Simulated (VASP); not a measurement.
A run of VASP 6.6.1 is set up as follows.

The input INCAR:

```
SYSTEM = SiGe
PREC     = Accurate       ! precision mode
ENCUT    = 520            ! plane-wave cutoff, eV
EDIFF    = 1E-6           ! SCF threshold, eV
ISMEAR   = 0              ! smearing method
SIGMA    = 0.1            ! smearing width, eV
LREAL    = .FALSE.        ! projectors in reciprocal space
LASPH    = .TRUE.         ! aspherical terms in the spheres
NELM     = 100            ! most SCF steps
ALGO     = Fast           ! electronic algorithm
ISIF     = 2              ! what is computed and relaxed
LWAVE    = .FALSE.        ! write WAVECAR
LCHARG   = .FALSE.        ! write CHGCAR
LDIPOL   = .TRUE.       
IDIPOL   = 3            
DIPOL    = 0.5 0.5 0.500
GGA      = PE             ! functional
IVDW     = 12             ! dispersion correction
NBANDS   = 16             ! bands
```

File KPOINTS:

```
Automatic mesh
0
G
  12 12 1
  0 0 0
```

POSCAR

```
SiGe
1.0
    3.9206516688      0.0000000000      0.0000000000
   -1.9603258344      3.3953839446      0.0000000000
    0.0000000000      0.0000000000     28.0000000000
Si Ge
1 1
Direct
    0.3333333333      0.6666666667      0.5105001686
    0.6666666667      0.3333333333      0.4894998314
```

Potentials or basis: VASP PAW PBE potentials, release 64 (Si, Ge_d).

Run with:

```bash
$ cat potpaw_PBE.64/Si/POTCAR potpaw_PBE.64/Ge_d/POTCAR > POTCAR
$ mpirun -np 1 vasp_std > vasp.out
```

(1) Estimate the largest force.

(2) Estimate the dispersion energy per atom.

(3) Predict the band gap on the k mesh.

## Answers

(1) 0.006 eV/Å.

(2) -0.172 eV.

(3) 0.01 eV, direct.

Timing: the PBE+D3(BJ) single point behind this (2 atoms in its input) took 4.5 min (wall time) on one MPI rank of Intel Xeon Platinum 8259CL (Skylake/Cascade Lake). The host was shared with other jobs.
